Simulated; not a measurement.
PtTe2 (1T monolayer), relaxed with r2SCAN. In-plane lattice: a = 3.983 Å, b = 3.983 Å, γ = 120.0°; thickness between the outer nuclei 2.79 Å. Pt has 6 Te at 2.69 Å; Te has 3 Pt at 2.69 Å.

The axes x, y and z are those of this cell:
```yaml
crystal:
  lattice:
    - [3.98340, 0.00000, 0.00000]
    - [-1.99170, 3.44972, 0.00000]
    - [0.00000, 0.00000, 30.52659]
  atoms:
    - { symbol: Pt, position: [0.00000, 0.00000, 0.29482] }
    - { symbol: Te, position: [0.33333, 0.66667, 0.34060] }
    - { symbol: Te, position: [0.66667, 0.33333, 0.24905] }
```
Periodic in the plane only; c spans the vacuum.

Unstrained: The PBE gap is indirect, 0.710 eV (Γ to Γ–K (0.73 of the way from Γ)), below the direct gap of 1.116 eV at Γ–M (0.40 of the way from Γ). The r2SCAN gap is indirect, 0.859 eV (Γ to Γ–K (0.73 of the way from Γ)), below the direct gap of 1.295 eV at Γ–M (0.40 of the way from Γ). HSE06 gives an indirect gap of 1.112 eV, from Γ to Γ–K (0.73 of the way from Γ); the least direct gap is 1.558 eV at Γ–M (0.40 of the way from Γ). Meshes: PBE 12×12×1, r2SCAN 12×12×1, HSE06 6×6×1. Strains are changes of length per length. After each strain the atoms were relaxed again with r2SCAN within the symmetry that the strain leaves, so tilts or polar shifts that break it weren't tested; points keep the names that they have in the unstrained zone. (Calculated; spin-unpolarised; the phase may be known or hypothetical.)

(1) Estimate what uniaxial -1.0 % along y, other directions held does to the gap.

(2) Estimate what in-plane biaxial -0.5 % does to the gap.

(3) Estimate what uniaxial +5.0 % along x, other directions held does to the gap.

(4) Estimate what in-plane biaxial +1.5 % does to the gap.

## Answers

(1) PBE: the gap goes from 0.710 to 0.603 eV (-0.107 eV); the edges go from Γ → Γ–K (0.73) to Γ → Γ–K (0.72); with r2SCAN the top three valence levels at Γ, grouped 2+1 from the top over 708 meV, become 1+1+1 over 832 meV. r2SCAN: the gap goes from 0.859 to 0.748 eV (-0.111 eV); the edges go from Γ → Γ–K (0.73) to Γ → Γ–K (0.72). The r2SCAN energy rises by 0.9 meV an atom.

(2) PBE: the gap goes from 0.710 to 0.648 eV (-0.062 eV); with r2SCAN the top three valence levels at Γ, grouped 2+1 from the top over 708 meV, become 2+1 over 788 meV. r2SCAN: the gap goes from 0.859 to 0.796 eV (-0.063 eV). HSE06: the gap goes from 1.112 to 1.046 eV (-0.066 eV). The r2SCAN energy rises by 0.5 meV an atom.

(3) PBE: the gap goes from 0.710 to 0.624 eV (-0.086 eV); the edges go from Γ → Γ–K (0.73) to Γ → Γ–M (0.44); with r2SCAN the top three valence levels at Γ, grouped 2+1 from the top over 708 meV, become 1+1+1 over 611 meV. r2SCAN: the gap goes from 0.859 to 0.789 eV (-0.070 eV); the edges go from Γ → Γ–K (0.73) to Γ → Γ–M (0.44). The r2SCAN energy rises by 26.3 meV an atom.

(4) PBE: the gap goes from 0.710 to 0.802 eV (+0.092 eV); the edges go from Γ → Γ–K (0.73) to Γ → Γ–M (0.44); with r2SCAN the top three valence levels at Γ, grouped 2+1 from the top over 708 meV, become 2+1 over 486 meV. r2SCAN: the gap goes from 0.859 to 0.986 eV (+0.127 eV); the edges go from Γ → Γ–K (0.73) to Γ → Γ–M (0.44). HSE06: the gap goes from 1.112 to 1.209 eV (+0.097 eV); the edges go from Γ → Γ–K (0.73) to Γ → Γ–M (0.44). The r2SCAN energy rises by 6.6 meV an atom.

Spin-orbit coupling is left out, which matters wherever the heavy atoms make up the band edges.

Where an edge lies off the special points, it is a point of the mesh or the k point where a search put PBE's edge or least direct gap, reused for the other functionals, whose own edges may lie a little apart.

The meshes of the hybrids are coarse, so their gaps aren't converged to the digits shown.

For some runs the program warns that the potential is rough where the density is thin, which bears on empty states near the vacuum.

The splittings at Γ are without spin-orbit coupling, which exceeds them in such compounds, regroups them and changes the shifts of the gap.

Wall-clock times with 3 atoms in the input: PBE single point (5 runs), 5.5 to 13 s each; r2SCAN single point (5 runs), 13 to 32 s each; HSE06 single point (3 runs), 2.8 to 3.3 min each. They ran on 4 threads of Arm Neoverse V1. Launch command: `dft run input.yaml --threads 4 --pin off --max-ram 5529MiB --backend cpu --events-out ev --progress --plain --runs-dir out`. The times give a sense of scale, and aren't a controlled comparison. The hosts were shared, and the program was a development build.
